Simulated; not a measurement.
The cell is La₃YN₄, ordered on the wurtzite lattice (P3m1) with 8 atoms a cell; cell and atoms were relaxed with r2SCAN. The symmetry is P3m1 (No. 156, trigonal); conventional cell a = 4.115 Å, c = 11.331 Å, 20.77 Å³ an atom. Y is surrounded by 4 N at 2.23–2.39 Å; La is surrounded by 4 N at 2.42–2.51 Å; La is surrounded by 4 N at 2.42–2.54 Å; La is surrounded by 4 N at 2.41–2.48 Å; N is surrounded by 1 Y at 2.23 Å and 3 La at 2.42 Å; N is surrounded by 4 La at 2.41–2.51 Å; N is surrounded by 4 La at 2.42–2.54 Å; N is surrounded by 3 Y at 2.39 Å and 1 La at 2.48 Å.

```cif
data_structure
_symmetry_space_group_name_H-M 'P3m1'
_symmetry_Int_Tables_number 156
_cell_length_a 4.1145
_cell_length_b 4.1145
_cell_length_c 11.3315
_cell_angle_alpha 90.000
_cell_angle_beta 90.000
_cell_angle_gamma 120.000
_cell_volume 166.13
loop_
_atom_site_label
_atom_site_type_symbol
_atom_site_symmetry_multiplicity
_atom_site_Wyckoff_symbol
_atom_site_fract_x
_atom_site_fract_y
_atom_site_fract_z
_atom_site_occupancy
Y1 Y 1 b 0.33333 0.66667 0.98761 1
La1 La 1 b 0.33333 0.66667 0.48727 1
La2 La 1 c 0.66667 0.33333 0.22339 1
La3 La 1 c 0.66667 0.33333 0.74601 1
N1 N 1 b 0.33333 0.66667 0.18469 1
N2 N 1 b 0.33333 0.66667 0.70920 1
N3 N 1 c 0.66667 0.33333 0.44711 1
N4 N 1 c 0.66667 0.33333 0.96471 1
```

4 runs of a plane-wave code on this cell differ in the functional (and in the settings that go with it). Levels are in eV from each run's valence top; v1 is the last filled band, c1 the first empty one.

Run A, mean stress +0.5 GPa (compression positive):
```
point     v5     v3     v1    c1    c2    c3
    Γ  -1.89  -1.72  -0.52  1.28  2.45  2.60
    M  -1.03  -0.73  -0.34  1.79  2.41  2.55
    K  -1.26  -0.82  -0.05  1.61  2.00  2.11
```

Run B, mean stress 0.0 GPa (compression positive):
```
point     v5     v3     v1    c1    c2    c3
    Γ  -1.93  -1.80  -0.54  1.62  2.79  2.96
    M  -1.07  -0.76  -0.36  2.06  2.71  2.87
    K  -1.30  -0.86  -0.05  1.85  2.27  2.36
```

Run C, mean stress -1.0 GPa (compression positive):
```
point     v5     v3     v1    c1    c2    c3
    Γ  -2.01  -1.86  -0.57  2.31  3.77  3.86
    M  -1.07  -0.74  -0.33  2.80  3.57  3.78
    K  -1.28  -0.83  -0.05  2.53  3.02  3.09
```

Run D, mean stress -0.9 GPa (compression positive):
```
point     v5     v3     v1    c1    c2    c3
    Γ  -2.03  -1.87  -0.57  3.00  4.49  4.58
    M  -1.06  -0.73  -0.33  3.52  4.30  4.51
    K  -1.27  -0.82  -0.05  3.24  3.75  3.81
```

Question: Match the runs to PBE, r2SCAN, HSE06, PBE0.

Answer: A is PBE, B is r2SCAN, C is HSE06, D is PBE0. In order of the gap: PBE 1.28, r2SCAN 1.62, HSE06 2.31, PBE0 3.00 eV. The stress vanishes for r2SCAN, which relaxed the cell.

Simulation only: spin-unpolarised, and no claim that this is the phase found in nature.

Spin-orbit coupling is left out.

The stress of a hybrid is loosely converged in these runs.

The meshes of the hybrids are coarse, so their gaps aren't converged to the digits shown.

Wall time of the runs with 8 atoms in the input: PBE band structure, 7.1 s; r2SCAN single point, 7.6 s; PBE relaxation, 19 s; r2SCAN relaxation, 25 s; PBE0 single point, 97 s; HSE06 single point, 99 s. They ran on 4 threads of Intel Xeon 6975P-C (Granite Rapids). Launch command: `dft run input.yaml --threads 4 --pin off --max-ram 6451MiB --backend cpu --events-out ev --progress --plain --runs-dir out`. This isn't a like-for-like benchmark. The hosts were shared with other jobs. The program was a development build.
